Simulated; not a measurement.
**Calculated with an electronic-structure code: VF3, settings compared**

Input:

```yaml
crystal:
  lattice:
    - [5.17526874, 0.0, 0.0]
    - [-2.58763437, 4.48191721, 0.0]
    - [-2.58763437, 1.49397207, 4.50186129]
  atoms:
    - { symbol: V, position: [0.0, 0.0, 0.0], spin: 1.6 }
    - { symbol: V, position: [0.5, 0.5, 0.5], spin: 1.6 }
    - { symbol: F, position: [0.144, 0.25, 0.25] }
    - { symbol: F, position: [0.75, 0.644, 0.25] }
    - { symbol: F, position: [0.356, 0.856, 0.25] }
    - { symbol: F, position: [0.856, 0.75, 0.75] }
    - { symbol: F, position: [0.25, 0.356, 0.75] }
    - { symbol: F, position: [0.644, 0.144, 0.75] }
kpoints:
  mp_grid: { grid: [4, 4, 4], shift: [0, 0, 0] }
magnetization:
  spin_polarized: true
scf:
  occupations: { method: fermi_dirac }
hamiltonian:
  pseudopotentials: { kind: paw }
  xc: r2scan
basis:
  ecutwfc: 500
output:
  forces: true
  stress: true
  eigenvalues: true
```

Launch command:

```bash
dft run input.yaml --threads 1 --pin off --max-ram 2560MiB --backend cpu --events-out ev --progress --plain --runs-dir out
```

Origin of the cell: a known structure type with other elements, at an estimated volume, so it need not be a known compound.

The smearing width isn't typed, so it takes its default of 0.1 eV.

Output of this run (shortened):

```
Warning: crystal.lattice misses the space group found at crystal.symmetry.tolerance 1.0e-5 in a digit that the deck types, which is why this is a warning: making the lattice exact moves one o […]
Pseudopotentials: kind: paw
Pseudopotential: V, paw, valence charge 13, recommended cutoff 500 eV (meta_gga), V.paw
Pseudopotential: F, paw, valence charge 7, recommended cutoff 500 eV (meta_gga), F.paw
Functional definition: r2SCAN
  exchange = r2scan_x(k0 = k0, k1 = k1, a1 = a1)
  correlation = r2scan_c
Crystal: 8 atoms, lattice volume = 104.421 Å³
Basis set: ecut = 500 eV, 2663 PW (Γ), exchange–correlation on 160×160×160 points (64 copies of the dense FFT grid, shifted against one another)
Bands: 44, of which v1, the nominal top of the filled ones, is band 34 counted from 1 (33 counted from 0)
Symmetry: 12 space group operations
[… 10 lines left out …]
Initial density: superposition of atomic densities (chi_scale 0.1, normalization cell, long waves kept (reshape's long-wave potential 0.02 eV rms))
Starting moments: Σ|m| = 3.2 μB on 2 of 8 sites
Functional: x = r2scan, c = r2scan; τ floored in thin density (d = 2e-4 eV/Å³)
SCF iter   1: F=—  HF=-10702.831846 eV  Δρ=9.24e-2  dr2=1.72e1  dr2_τ=1.40e-1  dr2_m=1.05e0  M=3.997 μB ∫|m|=4.100 μB
SCF iter   2: F=—  HF=-10701.893304 eV  Δρ=3.27e-2  dr2=5.37e0  dr2_τ=5.06e-2  dr2_m=1.73e-2  M=4.000 μB ∫|m|=4.085 μB  defer=6  κ⁻¹=1.0e0(r=1)
SCF iter   3: F=—  HF=-10701.449036 eV  Δρ=1.56e-2  dr2=1.32e0  dr2_τ=7.83e-3  dr2_m=6.91e-3  M=4.000 μB ∫|m|=4.089 μB  defer=6  κ⁻¹=5.9e-2(r=2)
SCF iter   4: F=—  HF=-10701.358139 eV  Δρ=9.92e-3  dr2=4.91e-1  dr2_τ=3.88e-3  dr2_m=1.59e-3  M=4.000 μB ∫|m|=4.113 μB  defer=28  κ⁻¹=8.9e-3(r=3)
SCF iter   5: F=—  HF=-10701.370257 eV  Δρ=6.29e-3  dr2=1.19e-1  dr2_τ=1.88e-3  dr2_m=1.42e-3  M=4.000 μB ∫|m|=4.142 μB  defer=28  κ⁻¹=1.0e-3(r=4)
[… 8 lines left out …]
SCF iter  14: F=—  HF=-10701.480321 eV  Δρ=3.03e-5  dr2=2.72e-6  dr2_τ=8.05e-8  dr2_m=5.87e-8  M=4.000 μB ∫|m|=4.094 μB  defer=31  κ⁻¹=1.2e-4(r=7)
SCF iter  15: F=—  HF=-10701.480323 eV  Δρ=1.49e-5  dr2=6.06e-7  dr2_τ=1.46e-8  dr2_m=1.02e-8  M=4.000 μB ∫|m|=4.094 μB  defer=31  κ⁻¹=2.0e-5(r=8)
SCF iter  16: F=—  HF=-10701.480323 eV  Δρ=8.82e-6  dr2=2.09e-7  dr2_τ=4.28e-9  dr2_m=2.67e-9  M=4.000 μB ∫|m|=4.094 μB  defer=31  κ⁻¹=8.5e-6(r=8)
SCF iter  17: F=—  HF=-10701.480323 eV  Δρ=3.59e-6  dr2=2.80e-8  dr2_τ=1.35e-9  dr2_m=8.38e-10  M=4.000 μB ∫|m|=4.094 μB  defer=31  κ⁻¹=3.5e-6(r=8)
SCF iter  18: F=-10701.480323 eV  HF=-10701.480323 eV  Δρ=2.37e-6  dr2=1.14e-8  dr2_τ=5.68e-10  dr2_m=8.80e-11  M=4.000 μB ∫|m|=4.094 μB
an SCF along what the orbitals of the run's state read of its open shells (or to have them read: on a GPU, or by another smearing), with 10 of the crystal's symmetry operations given up (36 k […]
SCF converged after 2 iterations
Stability not told: the SCF's own minimisation came to no verdict on its close; the lowest value that the minimisation read is 3.6e-2 (residual 7.6e-4): no lower mode is shown, and none is ruled out
Magnetization: 4.0000 μB (36.0000 up, 32.0000 down)
Absolute magnetization: 4.1004 μB (∫|ρ↑−ρ↓|, with the PAW one-centre terms)
Spin contamination: 0.0140 ħ² per cell (⟨S²⟩ above its minimum at these occupations)
Per-site moments (μB) at R_I (Å): [(1.561475, 0.804064), (1.561475, 0.804064), (0.008469, 0.804064), (0.016644, 0.804064), (0.008469, 0.804064), (0.008469, 0.804064), (0.016644, 0.804064), (0.008469, 0.804064)]
Free energy (F): -10701.487661 eV
Harris-Foulkes:  -10701.487661 eV  (|F-HF|=2.16e-9)
Internal energy: -10701.458858 eV  (E = F + TS)
E sigma→0 (E₀):  -10701.473259 eV
Entropy (-TS):   -0.028803 eV (-3.600 meV/atom)
Fermi energy:    5.098680 eV
--- Per-component energies (eV) ---
  E_band       = -924.217048
  E_kinetic    = 1908.886591
  E_local      = -6952.905637  (includes V_loc(G=0)·N_el)
  E_nonlocal   = 347.859435
  E_hartree    = 2788.832611
  E_xc         = -724.392382
  E_vxc        = -1058.349810  (∫ρ·V_xc dr)
  E_paw        = -3461.006058  (= ΣΔE_a)
  E_vpaw       = -822.605390  (= ΣTr[D̂ρ^β])
  E_aug_tail   = 0.006822  (compensation charges beyond the density's cutoff)
  E_vtau       = 75.226682  (kinetic-family band-sum trace: ∫τ·v_τ [+ j·A + Jᵃ·Aᵃ] dr)
  E_ewald      = -4608.020330
  E_core_change = -0.719911  (= ΣΔE_core)
  E_smearing   = -0.028803  (= −TS)
[… 6 lines left out …]
  atom   4  F     -0.035459     0.061416     0.000000
  atom   5  F     -0.313910     0.037942    -0.191665
  atom   6  F     -0.124096    -0.290825    -0.191665
  atom   7  F      0.035459    -0.061416    -0.000000
  atom   8  F      0.313910    -0.037942     0.191665
  max |Σ_I F_I| component: 6.94e-17 eV/Å
--- Stress (GPa, compression-positive) ---
       -3.422863      -0.683244      -0.792159
       -0.683244      -2.633921      -0.457353
       -0.792018      -0.457272      -3.009551
  P = ⅓ Tr σ = -3.0221 GPa (-30.221 kbar)
```

The same input was run again with these changes:

1. `basis.ecutwfc` 500 → "450 eV"
2. `basis.ecutwfc` 500 → "700 eV"; `kpoints.mp_grid.grid` [4, 4, 4] → [5, 5, 5]; `scf.occupations.method` fermi_dirac → methfessel_paxton; `scf.occupations.width` default → 0.3
3. `scf.mixing.preconditioner` default → local_kerker; `scf.n_extra_bands` default → 1; `basis.ecutrho_ratio` default → 4
4. `scf.occupations` { method: fermi_dirac } → { method: fermi_dirac, width: 1.0 }; `scf.max_iter` default → 60

```tsv
run	end	SCF iterations	P (GPa)	max force component (eV/Å)	moment (μB)	ΔE(σ→0) (meV/atom)
base	converged	33	-3.02	0.314	4.00	0
1	converged	33	-3.01	0.314	4.00	1.22
2	converged	23	-2.69	0.063	4.00	-4.40
3	input refused	0	–	–	–	–
4	converged	41	-0.94	0.046	0.00	54.05
```

Energies are compared only where functional, datasets, charge and starting cell are the same.

Not properties of the system: run 2 (too coarse or loose: `scf.occupations.width` = 0.3), run 4 (a smearing of electronvolts).

Caveats of the base run: one start, so the magnetic state may not be the lowest; the k mesh is coarse if the cell is a metal.

Run 1: the cutoff lies below the datasets' advice.
Run 2: wide smearing.
Run 4: a starting moment was lost; no moments, though an odd count or open d shells may carry them; wide smearing.

Time of the base run: 11 min on 1 thread of Arm Neoverse V1 (shared host), peak memory 1.4 GiB, from the program's own first density.
